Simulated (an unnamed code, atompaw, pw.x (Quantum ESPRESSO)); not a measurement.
hafnium: does the PAW (atompaw) potential hold in the solid?

- Element: Hf
- Generator: atompaw 4.2.0.5
- Type: PAW
- Functional: PBE
- Relativity: scalar-relativistic
- Frozen core: [Kr] 4d10
- Valence charge: 26
- Reference configuration: 4f14 5s2 5p6 5d2 6s2 6p0
- Partial waves: 5s (bound); 6s (bound); 5p (bound); 6p (bound, empty); 5d (bound); 5d channel at 3.2 Ry; 4f (bound); 4f channel at 3 Ry
- Local potential: ultrasoft scheme with l = 4 at 0.5 Ry, radius 2.85 bohr
- Core correction: smooth core density matched at 1.55 bohr
- Augmentation charge: besselshape compensation charge, radius 2.80 bohr; PAW radius 3.00 bohr; waves and projectors: bloechl

Crystal test: bcc Hf in pw.x 7.5, no spin, 13³ k-points, Fermi–Dirac smearing 0.01 Ry, cutoffs 50/500 Ry. The reference is all-electron LAPW (unnamed code) with the same functional, mesh and smearing; V0 and B0 come from Birch–Murnaghan fits to the pressures at five volumes. Errors are pseudo minus all-electron; Δ is the rms difference of the E(V) curves that follow from these fits, minima aligned, over ±6 % about the mean V0. Mesh and smearing are coarse, so the numbers serve the comparison and aren't converged zero-temperature values; the lattice is a test structure that the element need not adopt.

All-electron: a0 = 3.553 Å (V0 = 22.42 Å³/atom), B0 = 98.4 GPa.

Task: How far does the potential miss the all-electron equation of state?

Result: mean pressure error (GPa): +3.29; a0 (Å): 3.596; a0 error (%): +1.21; B0 error (%): -28.2; Δ (meV/atom): 16.2. This is a poor potential for the solid.

```tsv
V (Å³/atom)	P all-electron (GPa)	P pseudo (GPa)
21.255	5.72	9.40
21.815	2.83	5.95
22.374	0.21	2.94
22.933	-2.14	1.35
23.493	-4.26	-0.84
```

Task: At the middle volume, how do free energy and pressure move when the wave cutoff is lowered (ecutrho held at 500 Ry)?

Result:

```csv
cutoff (Ry),shift of F (meV/atom),shift of P (GPa)
22,+1062.2,-34.87
30,+100.6,-3.78
40,+6.2,+0.05
```

The run at the middle volume (84 k-points, 61 iterations) took about 7.6 min on one core of a shared host (Intel(R) Xeon(R) Platinum 8259CL CPU @ 2.50GHz, 96 threads, 755 GiB, load 26).
